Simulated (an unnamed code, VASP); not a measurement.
# Si31O64 (V_Si): VASP beside the unnamed code

Wanted: the spread between two codes on one cell, functional and k mesh. The cell is taken from a series of runs on this material, whose earlier steps may have relaxed, scaled, displaced or heated it; both programs get it as it stands.

Method: plane waves, with VASP 6.6.1 beside it; PBEsol, in the unnamed code.

**1. The starting structure**

The cell holds 95 atoms: 31 Si and 64 O. Its edges and angles: a = 9.926 Å, b = 9.926 Å, c = 11.836 Å, α = 53.4°, β = 53.4°, γ = 73.2°. It derives from SiO2 (SiO2 (P4_2/mnm)). Nearest the centre at fractional (0.500, 0.500, 0.500): O82 at 1.89 Å, O88 at 1.89 Å, O86 at 1.90 Å, O84 at 1.90 Å, O47 at 1.91 Å, O45 at 1.91 Å, Si26 at 2.57 Å, Si6 at 2.58 Å.

**2. The unnamed code: single point, PBEsol, pair 1**

The unnamed code runs on its PAW soft_1 files.

With cell and atoms fixed, the geometry can't cause a difference; cores, projectors, grids and the points listed under the comparison can.

The input, input.yaml:

```yaml
crystal:
  checkpoint: "../q0.relax.run"
  host: checkpoint
basis:
  ecutwfc: 420
  xc_grid: 2
hamiltonian:
  xc: pbesol
  pseudopotentials: { kind: paw, paw: { folder: soft_1 }, xc_functional: pbe }
kpoints:
  mp_grid: { grid: [1, 1, 1], shift: [0.25, 0.25, 0.25] }
scf:
  occupations: { method: fermi_dirac, width: 0.01 }
  max_iter: 80
output:
  forces: true
  eigenvalues: true
  charged_corrections:
    epsilon: [3.41, 3.41, 3.58]
    static_epsilon: [11.6, 11.6, 9.01]
    defect_position: [0.5, 0.5, 0.5]
checkpoint:
  write: "../q0.pbesol.run"
  compress: false
  write_wavefunctions: false
  write_every: 100000
```

Command:

```sh
$ dft run input.yaml --threads 4 --pin off --max-ram 15073MiB --backend cpu --events-out ev --progress --plain --runs-dir out
```

Numbers of over 12 decimals in the logs are rounded to 6 here.

Log:

```text
crystal.checkpoint: the structure is that of <dir>, a `relax` run, at its step 6: its result, under r2scan at a charge of 0 e; 95 atoms read, 0 with a starting moment; this deck's functional is pbesol; no density is read with it (checkpoint.read); crystal.structure_sha256 for this input is
Engine: dft, aarch64-unknown-linux-gnu
Pseudopotentials: kind: paw
Pseudopotential: Si, paw, valence charge 4, recommended cutoff 420 eV (normal), soft_1/Si.paw
Pseudopotential: O, paw, valence charge 6, recommended cutoff 420 eV (normal), soft_1/O.paw
Functional definition: PBEsol
  exchange = pbesol_x
  correlation = pbesol_c
Crystal: 95 atoms, lattice volume = 747.688 Å³
Basis set: ecut = 420 eV, 14657 PW (Γ), exchange–correlation on 144×144×160 points (8 copies of the dense FFT grid, shifted against one another)
Bands: 349, of which v1, the nominal top of the filled ones, is band 254 counted from 1 (253 counted from 0)
Symmetry: 1 space group operations
Space group: P1 (ITA 1), of the structure as read, at distance tolerance 9.1e-5 Å
k-points: 1
Non-local potential: Si, projectors of the file, l = 0: 2, l = 1: 2, l = 2: 1
Non-local potential: O, projectors of the file, l = 0: 2, l = 1: 2, l = 2: 1
PAW form: soft (Blöchl's): semilocal exchange-correlation on the pseudo side does not see the compensation charge
PAW frozen core: Si, regenerated for the run's functional, and the local potential with it (the file was generated under x = pbe(κ = 0.804, μ = 0.219515), c = pbe(β = 0.066725))
PAW frozen core: O, regenerated for the run's functional, and the local potential with it (the file was generated under x = pbe(κ = 0.804, μ = 0.219515), c = pbe(β = 0.066725))
PAW one-centre angular grid: Si, 110 points (default); XC on 64 Gauss nodes
PAW one-centre angular grid: O, 110 points (default); XC on 64 Gauss nodes
Initial density: superposition of atomic densities (chi_scale 0.1, normalization cell, long waves kept (reshape's long-wave potential 0.19 eV rms))
Initial wavefunctions: pseudopotential atomic-orbital guess
Functional: x = pbesol(κ = 0.804, μ = 0.123457), c = pbesol(β = 0.046)
SCF iter   1: F=—  HF=-55277.466824 eV  |F-HF|=—  |Δ(HF+E_count)|=         —  Δρ=1.31e-1  dr2=1.03e2  ethr=3.10e-3  ⟨swp⟩=7.0  Hψ=1703  notcnv=0  defer=29
preconditioner: auto → Resta (q_TF=auto, 2.558 Å⁻¹)  ε∞=3.5  [insulator: Δε(μ)=0.106 eV  Ē_g=19.256 eV  σ=0.010 eV  W_gap=0.99  n_scr=200 (ndim 8)  ℏωp=30.6 eV  f_vac=0.000  D(μ)=2.03/eV (n_scr^D=0)  ε∞_Penn≈3.5]
SCF iter   2: F=—  HF=-55251.749230 eV  |F-HF|=—  |Δ(HF+E_count)|=    2.57e1  Δρ=4.91e-2  dr2=1.30e1  ethr=3.10e-3  ⟨swp⟩=3.0  Hψ=654  notcnv=0  defer=88
SCF iter   3: F=—  HF=-55249.349332 eV  |F-HF|=—  |Δ(HF+E_count)|=    2.40e0  Δρ=1.59e-2  dr2=8.59e-1  ethr=2.56e-3  ⟨swp⟩=2.0  Hψ=455  notcnv=0  defer=88
SCF iter   4: F=—  HF=-55249.387523 eV  |F-HF|=—  |Δ(HF+E_count)|=   3.82e-2  Δρ=4.65e-3  dr2=1.03e-1  ethr=1.69e-4  ⟨swp⟩=3.0  Hψ=460  notcnv=0  defer=88
SCF iter   5: F=—  HF=-55249.385124 eV  |F-HF|=—  |Δ(HF+E_count)|=   2.40e-3  Δρ=8.48e-4  dr2=3.80e-3  ethr=2.02e-5  ⟨swp⟩=2.0  Hψ=267  notcnv=0  defer=33
automatic band count: iteration 5 solves 294 bands in place of 349: the levels show a gap, and the empty bands left out lie too high to hold charge; the band table lists the bands solved (type scf.n_extra_bands for more)
SCF iter   6: F=—  HF=-55249.387704 eV  |F-HF|=—  |Δ(HF+E_count)|=   2.58e-3  Δρ=3.93e-4  dr2=9.63e-4  ethr=7.49e-7  ⟨swp⟩=2.0  Hψ=517  notcnv=0  defer=33
SCF iter   7: F=—  HF=-55249.387643 eV  |F-HF|=—  |Δ(HF+E_count)|=   6.06e-5  Δρ=1.42e-4  dr2=1.34e-4  ethr=1.90e-7  ⟨swp⟩=1.0  Hψ=261  notcnv=0  defer=33
SCF iter   8: F=—  HF=-55249.387663 eV  |F-HF|=—  |Δ(HF+E_count)|=   1.95e-5  Δρ=8.21e-5  dr2=4.70e-5  ethr=2.63e-8  ⟨swp⟩=3.0  Hψ=457  notcnv=0  defer=33
SCF iter   9: F=—  HF=-55249.386819 eV  |F-HF|=—  |Δ(HF+E_count)|=   8.44e-4  Δρ=2.10e-5  dr2=2.42e-6  ethr=9.25e-9  ⟨swp⟩=1.0  Hψ=294  notcnv=0  defer=33
SCF iter  10: F=—  HF=-55249.386819 eV  |F-HF|=—  |Δ(HF+E_count)|=   1.14e-7  Δρ=4.74e-6  dr2=2.19e-7  ethr=4.77e-10  ⟨swp⟩=2.0  Hψ=307  notcnv=0  defer=33
SCF iter  11: F=-55249.386819 eV  HF=-55249.386819 eV  |F-HF|=1.08e-8  |Δ(HF+E_count)|=  1.38e-10  Δρ=1.34e-6  dr2=1.55e-8  ethr=1.97e-11  ⟨swp⟩=15.0  Hψ=1372  notcnv=0
SCF 1 converged in 11 iterations: F = -55249.386819 eV  dr2 = 1.55e-8
  greatest PAW one-centre occupation: 0.870 electrons in one spin orbital (limit 2), on the O atom at site 78 (counted from 0), in its partial waves of l = 0
SCF converged after 11 iterations
Free energy (F): -55249.386819 eV
Harris-Foulkes:  -55249.386819 eV  (|F-HF|=1.08e-8)
Internal energy: -55249.384394 eV  (E = F + TS)
E sigma→0 (E₀):  -55249.385607 eV
Entropy (-TS):   -0.002425 eV (-0.026 meV/atom)
Fermi energy:    9.639135 eV
--- Per-component energies (eV) ---
  E_band       = 803.186961
  E_kinetic    = 12492.446368
  E_local      = -19504.619059  (includes V_loc(G=0)·N_el)
  E_nonlocal   = 4009.030940
  E_hartree    = 7064.090186
  E_xc         = -6351.868946
  E_vxc        = -7422.040260  (∫ρ·V_xc dr)
  E_paw        = -25535.993852  (= ΣΔE_a)
  E_vpaw       = -2899.858309  (= ΣTr[D̂ρ^β])
  E_aug_tail   = 0.050570  (compensation charges beyond the density's cutoff)
  E_ewald      = -27425.757409
  E_core_change = 3.236808  (= ΣΔE_core)
  E_smearing   = -0.002425  (= −TS)
  E_closure    = -0.000000  (closes the sum)
  Σ components = -55249.386819   (vs F -55249.386819, Δ=0.00e0)
--- Forces (eV/Å), atoms counted from 1 ---
  atom   1  Si    -0.00215740    -0.00334777    -0.00223336
  atom   2  Si    -0.00289462     0.00014903     0.01014483
  atom   3  Si     0.00354316    -0.00434066     0.00257304
  atom   4  Si    -0.00199959    -0.00733051     0.05153417
  atom   5  O     -0.03148145    -0.03025712    -0.00087893
  atom   6  O     -0.03472263    -0.03393832     0.00230092
  atom   7  O      0.03416754     0.03663446    -0.00021587
  atom   8  O      0.03533675     0.03279946     0.00321802
  atom   9  O      0.05660544    -0.05869104    -0.00598258
  atom  10  O      0.04448453    -0.04402255    -0.00251395
  atom  11  O     -0.05733177     0.05180088    -0.00575703
  atom  12  O     -0.04528803     0.04284652    -0.00624715
  atom  13  Si     0.00128796    -0.00055507     0.00388762
  atom  14  Si    -0.00819512    -0.00760628    -0.09054501
  atom  15  Si     0.00188308     0.00137591     0.00948152
  atom  16  Si    -0.00302758    -0.00150528     0.05023572
  atom  17  O     -0.03690479    -0.03822186    -0.00396729
  atom  18  O     -0.02815792    -0.02697415    -0.01733932
  atom  19  O      0.03599904     0.03566948     0.00061076
  atom  20  O      0.03574330     0.03561884    -0.01539033
  atom  21  O     -0.00130932     0.00255914     0.02432924
  atom  22  O     -0.02627474     0.03598104     0.14553075
  atom  23  O      0.00277908    -0.00329472     0.02245615
  atom  24  O      0.03648695    -0.03358501     0.14499280
[...]
atom  88  O     -0.17775007    -0.17520257    -0.00055498
  atom  89  O     -0.03585488    -0.03384480    -0.00523299
  atom  90  O      0.05519720     0.05760399    -0.00289542
  atom  91  O      0.03122227     0.02867062    -0.00394004
  atom  92  O      0.04572723    -0.04406784     0.00140256
  atom  93  O      0.05577496    -0.05300601     0.00264557
  atom  94  O     -0.04465299     0.04567949     0.00382497
  atom  95  O     -0.05822889     0.05992684     0.00398008
  max |Σ_I F_I| component: 1.91e-5 eV/Å
--- Band table (eV) ---
  k-point 0: bands = [... 250 lower, 9.3493, 9.5369, 9.5531, 9.5938, 9.6842, 10.0329, 15.9613, 17.0626, ... 36 higher]
```

Elapsed: 17 s, on 4 threads of Arm Neoverse V2, shared host; peak memory 1.6 GiB.

**3. VASP: single point, PBEsol, pair 1**

The same cell, functional, mesh and smearing now go to VASP, with its own data sets.

Lines of VASP's logs that name or quote its potential files are left out.

The input, INCAR:

```
SYSTEM = Si31O64
PREC = Accurate
ENCUT = 520
EDIFF = 1E-06
NELM = 120
ISMEAR = -1
SIGMA = 0.01
LREAL = Auto
ALGO = Normal
GGA = PS
NBANDS = 320
LORBIT = 11
LWAVE = .FALSE.
LCHARG = .FALSE.
ISIF = 2
ISYM = 0
LASPH = .TRUE.
GGA_COMPAT = .FALSE.
NCORE = 2
```

The input, POSCAR:

```
Si31O64
1.0
    0.0000000000      8.3695907132      5.3368094992
    8.3695907132      0.0000000000      5.3368094992
    8.3695907132      8.3695907132      0.0000000000
Si O
31 64
Direct
    0.9994415512      0.9996080906      0.0005502376
    0.2491225157      0.2493055626      0.2506455663
[... 1 atom line left out ...]
    0.3764553379      0.3766034799      0.3738120828
[... 1 atom line left out ...]
    0.2583117141      0.2584723390      0.7414822874
[... 1 atom line left out ...]
    0.3770781974      0.3772738631      0.8721590348
[... 3 atom lines left out ...]
    0.3776195579      0.8708691715      0.3762130985
[... 2 atom lines left out ...]
    0.1281822060      0.6213208508      0.6248894995
[... 2 atom lines left out ...]
    0.7496446565      0.2492567512      0.2515015656
[... 1 atom line left out ...]
    0.8707063606      0.3778244797      0.3762210653
[... 1 atom line left out ...]
    0.7497721864      0.2494304662      0.7495999081
    0.6211922524      0.1283279181      0.6248752774
[... 2 atom lines left out ...]
    0.7405608261      0.7407618188      0.2595579946
    0.6217855030      0.6219434732      0.1289331261
[... 2 atom lines left out ...]
    0.6223659456      0.6226100580      0.6272510775
[... 10 atom lines left out ...]
    0.2501362973      0.2503486671      0.9037261960
[... 1 atom line left out ...]
    0.2497849343      0.2499209459      0.5959463182
    0.0271749929      0.2209926958      0.8757859125
    0.2594431781      0.4679693848      0.6363459219
    0.2208303945      0.0273497769      0.8757988908
    0.4678230800      0.2595792885      0.6364478049
    0.0023344174      0.4990543661      0.1514468842
    0.2487571673      0.7503280136      0.4030438580
    0.0034778728      0.4985649938      0.3472497303
[... 3 atom lines left out ...]
    0.2210220185      0.5284334707      0.3746484699
    0.4706143152      0.7778864717      0.1251266981
[... 2 atom lines left out ...]
    0.9965125434      0.5001753537      0.8496301646
    0.2487081715      0.7502387282      0.5980496558
[... 2 atom lines left out ...]
    0.2211601981      0.5284119908      0.8759989137
    0.4706087282      0.7780192627      0.6264244129
    0.4988432811      0.0025253306      0.1514722662
    0.7501169477      0.2489532458      0.4030551658
[... 2 atom lines left out ...]
    0.5282540567      0.2212295078      0.3746038359
    0.7776844020      0.4707937206      0.1251046298
[... 4 atom lines left out ...]
    0.4999906565      0.9966938624      0.8496262297
    0.7500950466      0.2489108626      0.5980183033
    0.5282342121      0.2213579336      0.8759564506
    0.7778331509      0.4708014899      0.6264194106
[... 2 atom lines left out ...]
    0.4993188823      0.4995540606      0.1487360845
    0.7491152543      0.7492712781      0.4051257892
    0.4985197797      0.4986644363      0.3417869021
    0.7487057344      0.7488957990      0.0973150849
    0.5310609804      0.7396731319      0.3646696784
    0.7780501617      0.9718630888      0.1252547423
    0.7395141627      0.5312738220      0.3645631453
    0.9716912367      0.7782219212      0.1252696877
    0.5003038692      0.5005373186      0.6593207696
[... 1 atom line left out ...]
    0.4995165704      0.4997204161      0.8523469348
[... 4 atom lines left out ...]
    0.9718166298      0.7774343263      0.6255173907
```

The input, KPOINTS:

```
Points of the shifted mesh
1
Reciprocal
 0.2500000000  0.2500000000  0.2500000000 1
```

Potentials, in the order of the species: Si and O (PBE family, release 64).

Command:

```sh
$ mpirun -np 8 vasp_std
```

Log:

```text
[banner, memory and clock lines left out]
running    8 mpi-ranks, on    1 nodes
[...]
|                                                                             |
|               ----> ADVICE to this user running VASP <----                  |
|                                                                             |
|     You enforced a specific xc type in the INCAR file but a different       |
|     [... a line on the potential file left out ...]
|     I HOPE YOU KNOW WHAT YOU ARE DOING!                                     |
|                                                                             |

 LDA part: xc-table for (Slater+PW92), standard interpolation
 POSCAR, INCAR and KPOINTS ok, starting setup
[...]
entering main loop
       N       E                     dE             d eps       ncg     rms          rms(c)
DAV:   1     0.281909354961E+04    0.28191E+04   -0.28573E+05   640   0.156E+03
DAV:   2    -0.649453467694E+03   -0.34685E+04   -0.34009E+04   744   0.348E+02
DAV:   3    -0.824069221832E+03   -0.17462E+03   -0.17319E+03   768   0.798E+01
DAV:   4    -0.826461295607E+03   -0.23921E+01   -0.23804E+01   752   0.101E+01
[...]
DAV:  19    -0.763347456442E+03    0.39478E-04   -0.27024E-04   728   0.246E-02    0.287E-02
DAV:  20    -0.763347454507E+03    0.19351E-05   -0.34272E-05   776   0.133E-02    0.101E-02
DAV:  21    -0.763347455228E+03   -0.72074E-06   -0.63470E-06   712   0.580E-03
   1 F= -.76334746E+03 E0= -.76334609E+03  d E =-.272261E-02
```

Hardware: 8 MPI ranks of AMD EPYC 7R43 (Zen 3), shared host.

OUTCAR, selected parts (step 3):

```text
  Total       19.3205297     19.2707536     23.9043520      3.7109032      1.8733906      1.8713843
  in kB       41.4008706     41.2942083     51.2232842      7.9518845      4.0143827      4.0100836
  external PRESSURE =      44.6394543 kB  Pullay stress =       0.0000000 kB

 POSITION                                       TOTAL-FORCE (eV/Angst)
 -----------------------------------------------------------------------------------
      8.37092      8.36952     10.66855        -0.002101     -0.004216     -0.003276
      4.18439      4.18285      2.66002        -0.002549     -0.000264      0.014477
      2.09117      2.09021      1.33769         0.005643     -0.002226     -0.004901
      6.28067      6.27943      4.01893        -0.023821     -0.029022     -0.006528
     12.55552     12.55412     10.66833         0.001314     -0.001106      0.003245
      8.36921      8.36787      2.75798        -0.008380     -0.006981     -0.125686
      6.27961      6.27806      1.33338         0.000085      0.000409      0.006137
     10.45724     10.45560      4.02583         0.015251      0.017026     -0.003625
      4.18591      8.36915      8.00013         0.002460      0.002790     -0.003486
      8.38011      4.18958      5.33082        -0.014094     -0.000007      0.000874
      6.29425      2.08125      4.00031        -0.002254     -0.008477     -0.014156
     10.43757      6.30927      6.66295         0.049478     -0.040080      0.022825
      8.37076     12.55404      8.00005         0.002016      0.000426      0.000543
     12.55069      8.35949      5.33248        -0.002100      0.023229     -0.005383
[...]
-----------------------------------------------------------------------------------
    total drift:                               -0.012495     -0.004330     -0.012801

  FREE ENERGIE OF THE ION-ELECTRON SYSTEM (eV)
  ---------------------------------------------------
  free  energy   TOTEN  =      -763.3474552281 eV

  energy  without entropy=     -763.3447326227  energy(sigma->0) =     -763.34609393

[... 3 further parts left out ...]
[key lines of the parts left out:]
E-fermi :   7.3687
```

The PAW data sets were made with PBE, which is usual practice but a small mismatch for other functionals.

**4. Differences**

Known differences besides the potentials themselves: the cutoff is 420 eV in the unnamed code and 520 eV in VASP (PREC = Accurate, projectors in real space); the unnamed code makes its cores anew for this functional, VASP keeps those of its PBE data sets. Total energies have different zeros and are not compared.

Compared:

| quantity | unnamed code | VASP | difference |
| --- | --- | --- | --- |
| gap on the k mesh (eV) | 0.090 | 0.087 | +0.003 |

Forces on 8 of the 95 atoms, those with the largest forces and the largest differences (eV/Å; atoms numbered as in POSCAR):

| atom | unnamed code x, y, z | VASP x, y, z |
| --- | --- | --- |
| Si26 | 0.008, 0.009, 0.094 | 0.007, 0.009, 0.129 |
| Si30 | 0.007, 0.014, -0.046 | 0.031, 0.038, 0.012 |
| O45 | -0.026, 0.036, 0.146 | -0.031, 0.033, 0.173 |
| O47 | 0.036, -0.034, 0.145 | 0.033, -0.038, 0.172 |
| O82 | 0.176, 0.174, 0.002 | 0.253, 0.250, 0.005 |
| O84 | -0.040, 0.031, -0.148 | -0.037, 0.037, -0.174 |
| O86 | 0.033, -0.035, -0.152 | 0.039, -0.032, -0.177 |
| O88 | -0.178, -0.175, -0.001 | -0.253, -0.251, -0.005 |

The forces differ by 21 meV/Å r.m.s., which is 37.6 % of the r.m.s. force of 0.056 eV/Å (both taken over all components). A gap on the mesh is an upper bound, since the band edges may lie between its points.

**5. The unnamed code: single point, PBEsol, pair 2**

A single point takes one fixed geometry, so differences don't come from the geometry; what else differs is listed under the comparison.

The cell is taken from a series of runs on this material, whose earlier steps may have relaxed, scaled, displaced or heated it; both programs get it as it stands.

input.yaml, the sections that differ from step 2:

```yaml
crystal:
  checkpoint: "../q0_M2.relax.run"
  host: checkpoint
magnetization:
  spin_polarized: true
  initial_magnetization: 2
  spin_locking: { lock_magnetization: hard }
checkpoint:
  write: "../q0_M2.pbesol.run"
  compress: false
  write_wavefunctions: false
  write_every: 100000
# basis, hamiltonian, kpoints, scf, output: as in step 2
```

Command:

```sh
$ dft run input.yaml --threads 4 --pin off --max-ram 15073MiB --backend cpu --events-out ev --progress --plain --runs-dir out
```

Log:

```text
[...]
Crystal: 95 atoms, lattice volume = 747.688 Å³
Basis set: ecut = 420 eV, 14657 PW (Γ), exchange–correlation on 144×144×160 points (8 copies of the dense FFT grid, shifted against one another)
Bands: 350, of which v1, the nominal top of the filled ones, is band 254 counted from 1 (253 counted from 0)
Symmetry: 1 space group operations
[...]
k-points: 1
[...]
Starting moments: Σ|m| = 2.21703 μB on 5 of 95 sites
[...]
atom  60  O     -0.08433702     0.07375500    -0.02557312
  atom  61  Si     0.18133225     0.12779899     0.03467465
[...]
atom  92  O      0.05067186    -0.02053065     0.00709960
  atom  93  O      0.00191840     0.00106054     0.00456441
  atom  94  O     -0.07148796     0.05533846     0.00146654
  atom  95  O     -0.07190354     0.05534995    -0.02141879
  max |Σ_I F_I| component: 3.51e-6 eV/Å
--- Band table (eV) ---
  k-point 0 ↑: bands = [... 250 lower, 9.2650, 9.3309, 9.4392, 9.4891, 9.6004, 9.9943, 15.9633, 17.0621, ... 92 higher]
  k-point 0 ↓: bands = [... 250 lower, 9.5221, 9.6474, 9.7229, 9.8784, 9.9655, 10.1610, 15.9777, 17.0656, ... 92 higher]
```

Run time: 70 s. Hardware: 4 threads of Arm Neoverse V2, shared host; peak memory 2.8 GiB.

(Continued in part 2 of 3.)

[Lines on the potential files, build, host, timing and source positions are cut from VASP's logs without a mark.]

[Logs are printed without paths, hosts, clocks, repeated set-up lines and the standing remarks that a program may print on its own settings, such as how far it seeks lower states.]

[Hosts, paths, dates, database ids (printed as entryN), source tags and the programs' standing remarks are cut or masked in the printed files.]

[VASP runs that did not converge can be left out without a line of their own.]
